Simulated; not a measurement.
Method: DFT PBE, scalar-relativistic, plane waves, PAW, and for the lanthanide a 4f-in-core norm-conserving potential. Several structures of Sr4TmSi were relaxed, and the powder pattern of one of them was computed from 10° to 70° in 2θ (λ = 1.5406 Å; lines under 1 % are left out).

Cu Kα1 powder pattern (kinematic, no thermal factors).
```tsv
2θ (°)	relative intensity
10.26	23
14.07	37
14.97	43
20.59	12
22.47	5
22.71	6
23.63	43
24.98	21
26.82	100
27.31	13
28.35	54
30.20	29
30.85	17
31.11	23
32.17	11
32.20	14
33.01	55
33.45	2
36.47	1
36.63	4
38.86	34
39.77	9
40.82	40
41.89	24
42.59	9
43.10	2
43.40	5
45.88	1
46.00	8
46.39	14
47.64	1
48.72	3
48.80	19
49.02	4
49.26	19
51.26	2
51.78	4
52.13	1
52.70	10
54.05	15
54.76	5
54.92	10
55.26	17
56.19	4
56.35	10
56.86	2
56.91	8
57.59	5
58.65	7
58.87	4
58.88	13
60.04	11
60.90	2
61.39	9
62.79	1
63.93	9
64.27	13
64.78	5
65.17	1
65.87	2
66.61	3
67.38	6
67.39	5
69.53	2
69.68	7
```

Question: Which structure gives it?
A.

```
Sr Tm Si
1.0
     5.91463   -6.29122    0.00000
     5.91463    6.29122    0.00000
     0.00000    0.00000    3.91155
Sr Tm Si
4 1 1
Direct
  0.70235 0.70235 0.00000
  0.74886 0.25114 0.50000
  0.25114 0.74886 0.50000
  0.29765 0.29765 0.00000
  0.00000 0.00000 0.00000
  0.50000 0.50000 0.50000
```

B.

```
Sr Tm Si
1.0
     2.88877    1.66783    8.69029
    -2.88877    1.66783    8.69029
     0.00000   -3.33566    8.69029
Sr Tm Si
4 1 1
Cartesian
  0.0000 0.0000 18.3824
  0.0000 0.0000 7.6885
  0.0000 0.0000 22.9909
  0.0000 0.0000 3.0800
  0.0000 0.0000 13.0354
  0.0000 0.0000 0.0000
```

C.

```
Sr Tm Si
1.0
     5.94464    0.00000    0.00000
    -2.97232    5.14821    0.00000
     0.00000    0.00000    6.95207
Sr Tm Si
4 1 1
Direct
  0.33333 0.66667 0.24614
  0.33333 0.66667 0.75386
  0.66667 0.33333 0.75386
  0.66667 0.33333 0.24614
  0.00000 0.00000 0.50000
  0.00000 0.00000 0.00000
```

Answer: A. Its strongest line, at 2θ = 26.82°, has d = λ/(2 sin θ) = 3.322 Å and is the (0 2 1) reflection of the conventional Cmmm cell with a = 11.829 Å, b = 12.582 Å, c = 3.912 Å. The others have their strongest lines at 24.6° (B); 30.0° (C).

The cells needn't be stable.

The lanthanide is trivalent by construction, without f bands, f moments or other valences.
